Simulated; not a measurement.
The elements of this relaxed trial crystal are hidden behind letters.

```
lattice vectors (Å)
   6.0113    3.4706    0.9379
  -6.0113    3.4706    0.9379
   0.0000   -6.9412    0.9379
fractional positions
X 0.0000 0.0000 0.0000
Z 0.2879 0.5801 0.1431
Z 0.7121 0.4199 0.8569
Z 0.5801 0.1431 0.2879
Z 0.4199 0.8569 0.7121
Z 0.1431 0.2879 0.5801
Z 0.8569 0.7121 0.4199
```

Computed with DFT PBE, scalar-relativistic, plane waves, PAW. Plane waves to 420 eV, a 12×12×12 mesh through Γ for the 7-atom cell and 0.10 eV Gaussian smearing; no spin polarisation.

```
Space group                                 : R-3 (No. 148)
Conventional cell                           : a = 12.023 Å, c = 2.814 Å
Volume per atom                             : 16.77 Å³
Density                                     : 17.28 g/cm³
Formation energy                            : +0.31 eV/atom
Gap on the 12×12×12 mesh of the 7-atom cell : 0 eV (a metal)
```

Energies are uncorrected and count from the elements' standard states at the same level.

**Question.** X is a p-block element of period 5 and Z is a d-block element of period 6. Which elements are they?

**Answer.** X = Sn, Z = W, so the formula is SnW6. Density times volume gives a mean mass of 17.28 × 16.77/1.6605 = 174.5 u per atom, and this set has 174.5 u. Among the elements that the hints allow, noble gases aside, only these give it. Sn is surrounded by 2 Sn at 2.81 Å, 6 W at 2.84 Å and 6 W at 3.26 Å; W is surrounded by 7 W at 2.72–2.83 Å, 1 Sn at 2.84 Å, 5 W at 3.16–3.28 Å and 1 Sn at 3.26 Å.

These runs have no spin–orbit coupling, which can matter for W. Symmetry constrained the relaxation, so the result can be a saddle point. Another cell of the same search, in P4/nmm, lies 185 meV/atom lower, so this cell isn't the stable form at this level.

Cost: 3 of the runs behind this (PBE cell relaxation; inputs of 7 to 14 atoms) took 1.7 to 15 min of wall time each, on one thread of Arm Neoverse V1. Launch command: `dft run input.yaml --threads 1 --pin off --max-ram 2560MiB --backend cpu --events-out ev --progress --plain --runs-dir out`. The hosts were shared, so the times are rough. The program was a development build.
